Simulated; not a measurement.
Kick test of a cell of Zr5TiN6

The structure comes from a generated guess, relaxed at this level; another structure or a mixture of phases may lie lower.

These are results of DFT PBE, scalar-relativistic, plane waves, PAW, not measurements. Settings: cutoff 420 eV, Γ-centred mesh 12×12×4 on the computed 12-atom cell, Gaussian smearing of 0.10 eV; no spin polarisation.

The cell below (12 atoms, space group P4/mmm (No. 123)) is relaxed within its symmetry.

```xyz
12
Lattice="3.2195 0.0000 0.0000 0.0000 3.2195 0.0000 0.0000 0.0000 13.6288" Properties=species:S:1:pos:R:3 pbc="T T T"
Zr    0.0000    0.0000   11.3320
Zr    1.6097    1.6097    0.0000
Zr    0.0000    0.0000    2.2968
Zr    1.6097    1.6097    4.6393
Zr    1.6097    1.6097    8.9895
Ti    0.0000    0.0000    6.8144
N     0.0000    0.0000    0.0000
N     1.6097    1.6097    2.3110
N     0.0000    0.0000    4.6212
N     1.6097    1.6097    6.8144
N     0.0000    0.0000    9.0075
N     1.6097    1.6097   11.3178
```

For the test it was strained at random (σ = 1.5 % a component), the atoms were moved at random (σ = 0.05 Å), and all was relaxed again on a coarse 6×6×2 mesh (in the run’s order of axes) with 0.20 eV smearing, with no symmetry imposed.

Question: What happens?

Answer: It returns, within 1 meV/atom of the unmoved cell on that mesh and with the same symmetry when read at 0.1 Å. No instability shows in this cell; modes of other wave vectors, which need another repeat, aren't tested.

Wall times with 12 atoms in the input, where recorded: PBE single point, 9.6 s; PBE cell relaxation (2 runs), 3.4 to 4.3 min each. They ran on one thread of Arm Neoverse V2. Launch command: `dft run input.yaml --threads 1 --pin off --max-ram 2560MiB --backend cpu --events-out ev --progress --plain --runs-dir out`. Each time covers all that its run computed. The hosts were shared with other jobs. The program was a development build.
